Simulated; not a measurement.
## Competing defect configurations in rocksalt KF, charge 0

Calculated with an electronic-structure code (density functional theory, PAW, plane waves); no spin–orbit coupling unless a column names it. Supercell F32K32, charge 0, a = 10.612 Å, b = 10.612 Å, c = 10.612 Å, α = 90.00°, β = 90.00°, γ = 90.00°, the single k point (¼, ¼, ¼) without its symmetry partners. All starts hold the same atoms, so total energies compare directly. Each was relaxed with PBEsol in a fixed cell; other functionals are single points on PBEsol atoms.

Starts (places in fractions of the cell):
- start 1: K started on a F site and F started on a K site, 7.96 Å apart on the ideal sites at (0.250, 0.500, 0.500; 0.000, 0.000, 0.000)
- start 2: K started on a F site and F started on a K site, 4.60 Å apart on the ideal sites at (0.250, 0.500, 0.500; 0.000, 0.250, 0.250)
- start 3: K started on a F site and F started on a K site, 2.65 Å apart on the ideal sites at (0.250, 0.500, 0.500; 0.000, 0.500, 0.500)

**Question.** Which start is likely to end lowest, and by about how much?

**Answer.** PBEsol: start 2, by 3.12 eV over the next; HSE06: start 2, by 3.44 eV over the next.

```csv
start,PBEsol energy above the lowest (eV),HSE06 energy above the lowest (eV),"moment (μB; PBEsol, HSE06)",nearest atoms at the end (Å)
start 1,5.75,6.37,0 (no spin),"F 2.32, F 2.64, F 2.64, F 2.77"
start 2,0.00,0.00,0 (no spin),"F 2.65, F 2.65, F 2.65, F 2.65"
start 3,3.12,3.44,0 (no spin),"F 2.23, F 2.63, F 2.65, F 2.65"
```

The functionals agree on the lowest. By HSE06 the Boltzmann weight of the second against the lowest is about 5e-18 at 1000 K, before site counts and vibrations. In start 1, start 2, start 3 an atom moved over 1.2 Å, so the end is another structure than the start's name says.

Nearest atoms count from the first placed atom, else from the first vacant site. Each end is a point of small forces, not tested as a minimum, and a lower structure may exist that no start reached.

Wall times with 64 atoms in the input: PBEsol relaxation (3 runs), 18 to 36 s each; HSE06 single point (3 runs), 25 to 27 s each. They ran on one NVIDIA GB300 GPU, with 8 threads of Arm Neoverse V2. Launch command: `dft run in.yaml --threads 8 --pin off --max-ram 118750MiB --runs-dir r --events-out ev --progress --plain --backend cuda --devices 0,`. Each time covers all that its run computed. The hosts were shared with other jobs. The program was a development build.
